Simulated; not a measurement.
# BaO (h-MgO (five-fold) type): the dielectric function from several functionals, part 2 of 3

Aim: the dielectric function of BaO (h-MgO (five-fold) type) in the independent-particle picture, and how it depends on the functional and on the gap. Plan: HSE06 for the gap; optics with PBE on 6×6×4; optics with r2SCAN on 6×6×4; optics with PBE and scissors to the HSE06 gap on 6×6×4; optics with PBE with spin-orbit coupling on 6×6×4.

Plane waves, PAW; no local fields, no excitons; no spin-orbit coupling unless a run is so named. Earlier steps stand in the parts before.

**4. Optics, r2SCAN**

File input.yaml:

```yaml
crystal:
  lattice:
    - [4.5369926256, 0.0, 0.0]
    - [-2.2684963128, 3.9291508706, 0.0]
    - [0.0, 0.0, 5.5792976476]
  atoms:
    - { symbol: Ba, position: [0.3333333333, 0.6666666667, 0.25] }
    - { symbol: Ba, position: [0.6666666667, 0.3333333333, 0.75] }
    - { symbol: O, position: [0.6666666667, 0.3333333333, 0.25] }
    - { symbol: O, position: [0.3333333333, 0.6666666667, 0.75] }
kpoints:
  mp_grid: { grid: [6, 6, 4] }
hamiltonian:
  xc: r2scan
scf:
  occupations: { method: fixed }
output:
  optics:
    e_range: [0, 15]
    de: 0.05
    sigma: 0.1
    bands: { spectra_wanted_up_to: 15 }
  write_density: true
  write_potential: true
  elf: true
  volumetric_format: npy
```

Launch:

```bash
$ dft run input.yaml --threads 4 --pin off --max-ram 3686MiB --backend cpu --events-out ev --progress --plain --runs-dir out
```

Output:

```text
Warning: RAYON_NUM_THREADS=4 ignored (pool sized by the plan → 4); use --threads N
Engine: dft, aarch64-unknown-linux-gnu
Pseudopotentials: kind: paw
Pseudopotential: Ba, paw, valence charge 10, recommended cutoff 500 eV (meta_gga), Ba.paw
Pseudopotential: O, paw, valence charge 6, recommended cutoff 500 eV (meta_gga), O.paw
Functional definition: r2SCAN
  parameter k0 = 0.174
  parameter k1 = 0.065
  parameter a1 = 4.9479
  exchange = r2scan_x(k0 = k0, k1 = k1, a1 = a1)
  correlation = r2scan_c
Crystal: 4 atoms, lattice volume = 99.460 Å³
Basis set: ecut = 500 eV, 2535 PW (Γ), exchange–correlation on 144×144×180 points (64 copies of the dense FFT grid, shifted against one another)
Bands: 20, of which v1, the nominal top of the filled ones, is band 16 counted from 1 (15 counted from 0)
Symmetry: 24 space group operations
Space group: P63/mmc (ITA 194), of the structure as read, at distance tolerance 4.6e-5 Å
k-points: 21 of 144
Non-local potential: Ba, projectors of the file, l = 0: 3, l = 1: 2, l = 2: 2, l = 3: 2
Non-local potential: O, projectors of the file, l = 0: 2, l = 1: 2, l = 2: 1
PAW form: soft (Blöchl's): semilocal exchange-correlation on the pseudo side does not see the compensation charge
PAW frozen core: Ba, regenerated for the run's functional (the file was generated under x = pbe(κ = 0.804, μ = 0.2195149727645171), c = pbe(β = 0.06672455060314922))
PAW frozen core: O, regenerated for the run's functional (the file was generated under x = pbe(κ = 0.804, μ = 0.2195149727645171), c = pbe(β = 0.06672455060314922))
PAW one-centre angular grid: Ba, 302 points (default); XC on 160 Gauss nodes
PAW one-centre angular grid: O, 302 points (default); XC on 160 Gauss nodes
Initial density: superposition of atomic densities (neutral atoms: chi_scale 0, normalization atom), corrected by the library's trained network
Initial wavefunctions: pseudopotential atomic-orbital guess
Functional: x = r2scan, c = r2scan; τ floored in thin density (d = 2e-4 eV/Å³)
SCF iter   1: F=—  HF=-13071.586089 eV  |F-HF|=—  |Δ(HF+E_count)|=         —  Δρ=1.10e-2  dr2=1.82e-1  dr2_τ=1.13e-1  ethr=1.77e-3  ⟨swp⟩=4.9  Hψ=2081  notcnv=0  defer=39
preconditioner: auto → Resta (q_TF=auto, 2.258 Å⁻¹)  ε∞=3.4  [insulator: Δε(μ)=2.868 eV  Ē_g=12.641 eV  n_scr=22 (ndim 8)  ℏωp=19.7 eV  f_vac=0.104  ε∞_Penn≈3.4]
SCF iter   2: F=—  HF=-13071.759366 eV  |F-HF|=—  |Δ(HF+E_count)|=   1.73e-1  Δρ=6.65e-3  dr2=1.88e-2  dr2_τ=9.45e-3  ethr=5.70e-4  ⟨swp⟩=2.9  Hψ=962  notcnv=0  defer=34
SCF iter   3: F=—  HF=-13071.756828 eV  |F-HF|=—  |Δ(HF+E_count)|=   2.54e-3  Δρ=2.24e-3  dr2=4.66e-3  dr2_τ=3.17e-4  ethr=5.88e-5  ⟨swp⟩=2.0  Hψ=757  notcnv=0  defer=41
SCF iter   4: F=—  HF=-13071.755891 eV  |F-HF|=—  |Δ(HF+E_count)|=   9.37e-4  Δρ=7.48e-4  dr2=3.06e-4  dr2_τ=3.89e-5  ethr=1.46e-5  ⟨swp⟩=2.6  Hψ=728  notcnv=0  defer=41
SCF iter   5: F=—  HF=-13071.755898 eV  |F-HF|=—  |Δ(HF+E_count)|=   7.41e-6  Δρ=1.21e-4  dr2=1.46e-5  dr2_τ=7.26e-7  ethr=9.58e-7  ⟨swp⟩=2.6  Hψ=764  notcnv=0  defer=41
SCF iter   6: F=—  HF=-13071.755907 eV  |F-HF|=—  |Δ(HF+E_count)|=   8.69e-6  Δρ=1.49e-5  dr2=4.30e-7  dr2_τ=1.87e-8  ethr=4.58e-8  ⟨swp⟩=3.0  Hψ=752  notcnv=0  defer=10
SCF iter   7: F=—  HF=-13071.755907 eV  |F-HF|=—  |Δ(HF+E_count)|=   7.37e-8  Δρ=4.55e-6  dr2=2.37e-8  dr2_τ=1.41e-9  ethr=1.34e-9  ⟨swp⟩=2.0  Hψ=546  notcnv=0
SCF iter   8: F=—  HF=-13071.755907 eV  |F-HF|=—  |Δ(HF+E_count)|=   9.75e-9  Δρ=6.23e-7  dr2=3.33e-10  dr2_τ=2.01e-11  ethr=7.40e-11  ⟨swp⟩=2.7  Hψ=686  notcnv=0
SCF iter   9: F=-13071.755907 eV  HF=-13071.755907 eV  |F-HF|=3.64e-12  |Δ(HF+E_count)|=  2.49e-10  Δρ=6.05e-8  dr2=3.10e-12  dr2_τ=1.63e-13  ethr=1.00e-12  ⟨swp⟩=4.0  Hψ=1884  notcnv=0
SCF 1 converged in 9 iterations: F = -13071.755907 eV  dr2 = 3.10e-12
NSCF: frozen V_eff on 21 k-points
Optics k sum: 0 of 21 k-points
[...]
output.optics: what the bands over the 51 summed would add to eps1, eps2 and the energy-loss function is held between a lower and an upper bound (12 Lanczos steps). eps1, eps2 and their loss function (loss_summed_bands) are given on every row as the summed bands alone make them. Along an axis, on a row where the two bounds hold the loss function to about 1 % of the greater of itself and 0.5 % of |1/eps|, its cell (loss_completed) is given, with the completed eps1 and eps2 that it is formed of (a cell that is left empty reads nan in the table and null in the record). The two bounds hold it so along every axis on all 301 rows up to 15.000 eV. The run works to bound the rows up to 15.000 eV and no higher ones: a peak of the loss function over that energy may be left empty with no warning. To have the run work for it, set output.optics.bands.spectra_wanted_up_to to a higher energy. perfect_screening_sum, loss_f_sum_n_eff and, beside carriers, perfect_screening_limit are those of loss_summed_bands: over the bounded function the two sums would run over rows that are not all bounded, and lack what the bands left out lay past the top of the energy grid. Bounded is said of the bands left out alone, which are those that the basis at basis.ecutwfc holds: it says nothing of that cutoff, of the k-point mesh, of what the sum inside its cells errs by (eps2_relative_error), of the factors of all_electron_strengths, nor of how far the SCF is converged. The bands left out are taken at the k-points, and what their mean over the points' cells stands off that by is in neither bound: the run's estimate of it, which the test of a row counts in, is 0.16 % of |eps| at the most among the values given; where the mean stood off by over 0.5 % the points' spread read 0.1 to 3 times that
SCF converged after 9 iterations
Free energy (F): -13071.755907 eV
Harris-Foulkes:  -13071.755907 eV  (|F-HF|=3.64e-12)
Internal energy: -13071.755907 eV  (E = F + TS)
E sigma→0 (E₀):  -13071.755907 eV
Fermi energy:    6.596861 eV
--- Per-component energies (eV) ---
  E_band       = -103.566023
  E_kinetic    = 692.257865
  E_local      = -1439.847135  (includes V_loc(G=0)·N_el)
  E_nonlocal   = 206.596601
  E_hartree    = 532.019303
  E_xc         = -464.592762
  E_vxc        = -512.376770  (∫ρ·V_xc dr)
  E_paw        = -10822.203658  (= ΣΔE_a)
  E_vpaw       = -143.124328  (= ΣTr[D̂ρ^β])
  E_aug_tail   = 0.002022  (compensation charges beyond the density's cutoff)
  E_vtau       = 28.887100  (kinetic-family band-sum trace: ∫τ·v_τ [+ j·A + Jᵃ·Aᵃ] dr)
  E_ewald      = -1776.065093
  E_core_change = 0.076950  (= ΣΔE_core)
  E_smearing   = -0.000000  (= −TS)
  E_closure    = 0.000000  (closes the sum)
  Σ components = -13071.755907   (vs F -13071.755907, Δ=0.00e0)
--- Band table (eV; the first three rows and the last of 21) ---
  k-point 0: bands = ["-19.8581", "-19.5179", "-9.6276", "-9.4084", "-5.4243", "-4.7226", "-4.7226", "-4.2621", "-4.2621", "-3.9731", "5.1233", "5.1233", "5.5441", "5.5441", "6.0668", "6.5926", "9.1268", "11.7616", "11.7616", "12.5683"]
  k-point 1: bands = ["-19.8081", "-19.5674", "-9.6800", "-9.5167", "-5.0264", "-4.6562", "-4.6562", "-4.3304", "-4.3304", "-3.9691", "5.1274", "5.1274", "5.4279", "5.4279", "5.5217", "6.0278", "9.5645", "11.7320", "12.2801", "12.2801"]
  k-point 2: bands = ["-19.6875", "-19.6875", "-9.6738", "-9.6738", "-4.4943", "-4.4943", "-4.4943", "-4.4943", "-4.2988", "-4.2988", "5.2235", "5.2235", "5.2235", "5.2235", "5.2915", "5.2915", "10.4966", "10.4966", "13.3015", "13.3015"]
  k-point 20: bands = ["-19.6207", "-19.6207", "-10.1427", "-10.1427", "-4.8364", "-4.8364", "-4.2259", "-4.2259", "-3.8704", "-3.8704", "4.9620", "4.9620", "5.3819", "5.3819", "6.3879", "6.3879", "10.2091", "10.2091", "12.9477", "12.9477"]
```

Wall time 44 s (4 threads of Arm Neoverse V1, shared host); peak memory 1.1 GiB.

optics.tsv begins:

```
# eps_inf(xx yy zz) = 3.736640 3.736640 3.487084
# eps_inf_bands = all
# eps_inf_summed_bands(xx yy zz) = 3.628529 3.628529 3.375724
# eps_inf_completed(xx yy zz) = 3.736640 3.736640 3.487084
# eps2_relative_error = 0.0026
# eps_inf_relative_error = 0.0042
# f_sum_n_eff(xx yy zz) = 23.494367 23.494367 23.246186 of n_electrons = 32.000000
# n_bands = 51
# n_bands_set_by = photon_energy
# valid_up_to_ev = 17.952864
# least_direct_gap_ev = 2.534202e0 at k(fractional) = 0.000000 0.000000 0.000000, k_point = 0, channel = 0, bands = 15 16 (counted from 0)
```

The dielectric function from optics.tsv (yy equals xx), one row in 16 (narrow peaks fall between the rows):

```
E (eV)  ε₂ xx  ε₂ zz  ε₁ xx  ε₁ zz
  2.85   0.00   0.00   4.29   4.03
  3.65   0.23   0.83   5.17   4.11
  4.45   3.38   1.46   7.11   3.81
  5.25   4.13   1.17   1.02   3.69
  6.05   0.98   1.23   1.93   4.14
  6.85   1.29   3.37   4.26   6.23
  7.65   3.98   4.52   4.06   6.18
  8.45   5.05   6.34   2.62   0.85
  9.25   3.75   2.89   0.81  -0.61
 10.05   1.52   1.95  -0.08  -0.13
 10.85   2.07   1.75   0.77   0.19
 11.65   1.06   0.86   0.75   0.56
 12.45   1.18   0.76   0.56   1.01
 13.25   0.18   0.50   1.30   1.67
 14.05   1.36   1.47   2.54   2.44
 14.85   1.80   1.86   1.30   1.51
```

Tallest peaks of ε₂ (mean of the periodic axes): 4.6 at 4.80 eV, 5.4 at 8.15 eV, 6.0 at 8.65 eV.

**5. Optics, PBE + 1.21 eV scissors**

The scissors of 1.210 eV comes from the difference of HSE06 and PBE direct gaps in separate runs.

Edit input.yaml of step 4 so:

```diff
@@ -13,3 +13,3 @@
 hamiltonian:
-  xc: r2scan
+  xc: pbe
 scf:
@@ -22,5 +22,2 @@
     bands: { spectra_wanted_up_to: 15 }
-  write_density: true
-  write_potential: true
-  elf: true
-  volumetric_format: npy
+    scissors: 1.21
```

Launch:

```bash
$ dft run input.yaml --threads 4 --pin off --max-ram 3686MiB --backend cpu --events-out ev --progress --plain --runs-dir out
```

Output:

```text
Warning: RAYON_NUM_THREADS=4 ignored (pool sized by the plan → 4); use --threads N
Engine: dft, aarch64-unknown-linux-gnu
Pseudopotentials: kind: paw
Pseudopotential: Ba, paw, valence charge 10, recommended cutoff 420 eV (normal), Ba.paw
Pseudopotential: O, paw, valence charge 6, recommended cutoff 420 eV (normal), O.paw
Functional definition: PBE
  parameter kappa = 0.804
  parameter beta = 0.06672455060314922
  exchange = pbe_x(kappa = kappa, mu = beta*pi^2/3)
  correlation = pbe_c(beta = beta)
Crystal: 4 atoms, lattice volume = 99.460 Å³
Basis set: ecut = 420 eV, 1897 PW (Γ)
Bands: 20, of which v1, the nominal top of the filled ones, is band 16 counted from 1 (15 counted from 0)
Symmetry: 24 space group operations
Space group: P63/mmc (ITA 194), of the structure as read, at distance tolerance 4.6e-5 Å
k-points: 21 of 144
Non-local potential: Ba, projectors of the file, l = 0: 3, l = 1: 2, l = 2: 2, l = 3: 2
Non-local potential: O, projectors of the file, l = 0: 2, l = 1: 2, l = 2: 1
PAW form: soft (Blöchl's): semilocal exchange-correlation on the pseudo side does not see the compensation charge
PAW one-centre angular grid: Ba, 194 points (default); XC on 64 Gauss nodes
PAW one-centre angular grid: O, 110 points (default); XC on 64 Gauss nodes
Initial density: superposition of atomic densities (neutral atoms: chi_scale 0, normalization atom), corrected by the library's trained network
Initial wavefunctions: pseudopotential atomic-orbital guess
Functional: x = pbe(κ = 0.804, μ = 0.2195149727645171), c = pbe(β = 0.06672455060314922)
SCF iter   1: F=—  HF=-13039.061359 eV  |F-HF|=—  |Δ(HF+E_count)|=         —  Δρ=3.14e-3  dr2=1.33e-2  ethr=1.77e-3  ⟨swp⟩=4.6  Hψ=2050  notcnv=0  defer=39
preconditioner: auto → Resta (q_TF=auto, 2.258 Å⁻¹)  ε∞=3.8  [insulator: Δε(μ)=2.303 eV  Ē_g=11.812 eV  n_scr=22 (ndim 8)  ℏωp=19.7 eV  f_vac=0.104  ε∞_Penn≈3.8]
SCF iter   2: F=—  HF=-13039.061174 eV  |F-HF|=—  |Δ(HF+E_count)|=   1.85e-4  Δρ=2.50e-3  dr2=4.46e-3  ethr=4.16e-5  ⟨swp⟩=2.1  Hψ=781  notcnv=0  defer=41
SCF iter   3: F=—  HF=-13039.060567 eV  |F-HF|=—  |Δ(HF+E_count)|=   6.07e-4  Δρ=5.88e-4  dr2=4.62e-4  ethr=1.39e-5  ⟨swp⟩=2.0  Hψ=586  notcnv=0  defer=39
SCF iter   4: F=—  HF=-13039.061120 eV  |F-HF|=—  |Δ(HF+E_count)|=   5.52e-4  Δρ=2.87e-4  dr2=1.14e-4  ethr=1.44e-6  ⟨swp⟩=3.0  Hψ=772  notcnv=0  defer=41
SCF iter   5: F=—  HF=-13039.061178 eV  |F-HF|=—  |Δ(HF+E_count)|=   5.85e-5  Δρ=1.08e-4  dr2=1.33e-5  ethr=3.56e-7  ⟨swp⟩=2.1  Hψ=715  notcnv=0  defer=25
SCF iter   6: F=—  HF=-13039.061175 eV  |F-HF|=—  |Δ(HF+E_count)|=   3.62e-6  Δρ=3.58e-5  dr2=1.49e-6  ethr=4.14e-8  ⟨swp⟩=2.0  Hψ=545  notcnv=0  defer=1
SCF iter   7: F=—  HF=-13039.061176 eV  |F-HF|=—  |Δ(HF+E_count)|=   1.75e-6  Δρ=3.98e-6  dr2=2.20e-8  ethr=4.66e-9  ⟨swp⟩=2.0  Hψ=576  notcnv=0
SCF iter   8: F=—  HF=-13039.061176 eV  |F-HF|=—  |Δ(HF+E_count)|=   2.72e-9  Δρ=2.53e-7  dr2=7.85e-11  ethr=6.88e-11  ⟨swp⟩=2.0  Hψ=704  notcnv=0
SCF iter   9: F=—  HF=-13039.061176 eV  |F-HF|=—  |Δ(HF+E_count)|=  1.38e-10  Δρ=1.18e-7  dr2=1.19e-11  ethr=1.00e-12  ⟨swp⟩=5.2  Hψ=1763  notcnv=0
SCF iter  10: F=-13039.061176 eV  HF=-13039.061176 eV  |F-HF|=0.00e0  |Δ(HF+E_count)|=  2.55e-11  Δρ=1.86e-8  dr2=3.39e-13  ethr=1.00e-12  ⟨swp⟩=2.2  Hψ=846  notcnv=0
SCF 1 converged in 10 iterations: F = -13039.061176 eV  dr2 = 3.39e-13
NSCF: frozen V_eff on 21 k-points
Optics k sum: 0 of 21 k-points
[...]
NSCF: frozen V_eff on 21 k-points
Optics k sum: 0 of 21 k-points
[...]
output.optics: what the bands over the 51 summed would add to eps1, eps2 and the energy-loss function is held between a lower and an upper bound (12 Lanczos steps). eps1, eps2 and their loss function (loss_summed_bands) are given on every row as the summed bands alone make them. Along an axis, on a row where the two bounds hold the loss function to about 1 % of the greater of itself and 0.5 % of |1/eps|, its cell (loss_completed) is given, with the completed eps1 and eps2 that it is formed of (a cell that is left empty reads nan in the table and null in the record). The two bounds hold it so along every axis on all 301 rows up to 15.000 eV. The run works to bound the rows up to 15.000 eV and no higher ones: a peak of the loss function over that energy may be left empty with no warning. To have the run work for it, set output.optics.bands.spectra_wanted_up_to to a higher energy. To bound the rows up to 15.000 eV, whichever of them the table shows (the first pass's bands fell short of that, or broke a premise of the two bounds), the run solved the spectra's band pass at 46 and 51 bands: the last count reaches them. perfect_screening_sum, loss_f_sum_n_eff and, beside carriers, perfect_screening_limit are those of loss_summed_bands: over the bounded function the two sums would run over rows that are not all bounded, and lack what the bands left out lay past the top of the energy grid. Bounded is said of the bands left out alone, which are those that the basis at basis.ecutwfc holds: it says nothing of that cutoff, of the k-point mesh, of what the sum inside its cells errs by (eps2_relative_error), of the factors of all_electron_strengths, nor of how far the SCF is converged. The bands left out are taken at the k-points, and what their mean over the points' cells stands off that by is in neither bound: the run's estimate of it, which the test of a row counts in, is 0.19 % of |eps| at the most among the values given; where the mean stood off by over 0.5 % the points' spread read 0.1 to 3 times that
SCF converged after 10 iterations
Free energy (F): -13039.061176 eV
Harris-Foulkes:  -13039.061176 eV  (|F-HF|=0.00e0)
Internal energy: -13039.061176 eV  (E = F + TS)
E sigma→0 (E₀):  -13039.061176 eV
Fermi energy:    6.848361 eV
--- Per-component energies (eV) ---
  E_band       = -84.718205
  E_kinetic    = 690.075129
  E_local      = -1438.840478  (includes V_loc(G=0)·N_el)
  E_nonlocal   = 210.283121
  E_hartree    = 530.150982
  E_xc         = -487.721187
  E_vxc        = -464.710715  (∫ρ·V_xc dr)
  E_paw        = -10766.948445  (= ΣΔE_a)
  E_vpaw       = -141.832034  (= ΣTr[D̂ρ^β])
  E_aug_tail   = 0.004795  (compensation charges beyond the density's cutoff)
  E_ewald      = -1776.065093
  E_smearing   = -0.000000  (= −TS)
  E_closure    = 0.000000  (closes the sum)
  Σ components = -13039.061176   (vs F -13039.061176, Δ=0.00e0)
--- Band table (eV; the first three rows and the last of 21) ---
  k-point 0: bands = ["-18.8679", "-18.5462", "-8.3822", "-8.1865", "-4.8429", "-4.1521", "-4.1521", "-3.6911", "-3.6911", "-3.3967", "5.3991", "5.3991", "5.8116", "5.8116", "6.3426", "6.8431", "9.1281", "11.5259", "11.5259", "12.3789"]
  k-point 1: bands = ["-18.8208", "-18.5932", "-8.4486", "-8.2988", "-4.4383", "-4.0859", "-4.0859", "-3.7597", "-3.7597", "-3.3870", "5.4002", "5.4002", "5.6955", "5.6955", "5.7804", "6.2806", "9.5841", "11.6732", "12.0382", "12.0382"]
  k-point 2: bands = ["-18.7070", "-18.7070", "-8.4562", "-8.4562", "-3.9240", "-3.9240", "-3.9240", "-3.9240", "-3.7097", "-3.7097", "5.4927", "5.4927", "5.4927", "5.4927", "5.5489", "5.5489", "10.5025", "10.5025", "13.0589", "13.0589"]
  k-point 20: bands = ["-18.6476", "-18.6476", "-8.9424", "-8.9424", "-4.2578", "-4.2578", "-3.6332", "-3.6332", "-3.2775", "-3.2775", "5.2038", "5.2038", "5.6461", "5.6461", "6.6442", "6.6442", "10.2405", "10.2405", "12.7123", "12.7123"]
```

Wall time 57 s (4 threads of Arm Neoverse V1, shared host); peak memory 0.82 GiB.

optics.tsv begins:

```
# eps_inf(xx yy zz) = 3.593925 3.593925 3.430571
# eps_inf_bands = all
# eps_inf_summed_bands(xx yy zz) = 3.491565 3.491565 3.325389
# eps_inf_completed(xx yy zz) = 3.593925 3.593925 3.430571
# eps2_relative_error = 0.0023
# eps_inf_relative_error = 0.0041
# f_sum_n_eff(xx yy zz) = 22.730091 22.730091 22.501398 of n_electrons = 32.000000
# n_bands = 51
# n_bands_set_by = photon_energy
# valid_up_to_ev = 18.238539
# least_direct_gap_ev = 2.285038e0 at k(fractional) = 0.000000 0.000000 0.000000, k_point = 0, channel = 0, bands = 15 16 (counted from 0)
```

The dielectric function from optics.tsv (yy equals xx), one row in 15 (narrow peaks fall between the rows):

```tsv
E (eV)	ε₂ xx	ε₂ zz	ε₁ xx	ε₁ zz
3.75	0.00	0.00	4.34	4.20
4.50	0.23	0.94	5.14	4.33
5.25	1.97	1.34	7.48	4.36
6.00	5.86	1.26	2.45	3.97
6.75	1.73	1.36	1.33	4.64
7.50	1.12	4.24	4.23	6.30
8.25	3.80	4.61	5.45	6.05
9.00	5.15	6.85	2.38	1.52
9.75	3.41	3.51	0.82	-1.02
10.50	1.80	2.34	-0.58	-0.12
11.25	2.28	1.93	0.75	0.10
12.00	1.12	0.98	0.47	0.25
12.75	1.42	0.80	0.30	0.85
13.50	0.33	0.52	0.82	1.48
14.25	0.55	0.72	2.31	2.21
15.00	2.10	1.99	1.95	2.18
```

Tallest peaks of ε₂ (mean of the periodic axes): 4.9 at 5.80 eV, 5.9 at 8.80 eV, 6.6 at 9.25 eV.

(Continued in part 3 of 3.)
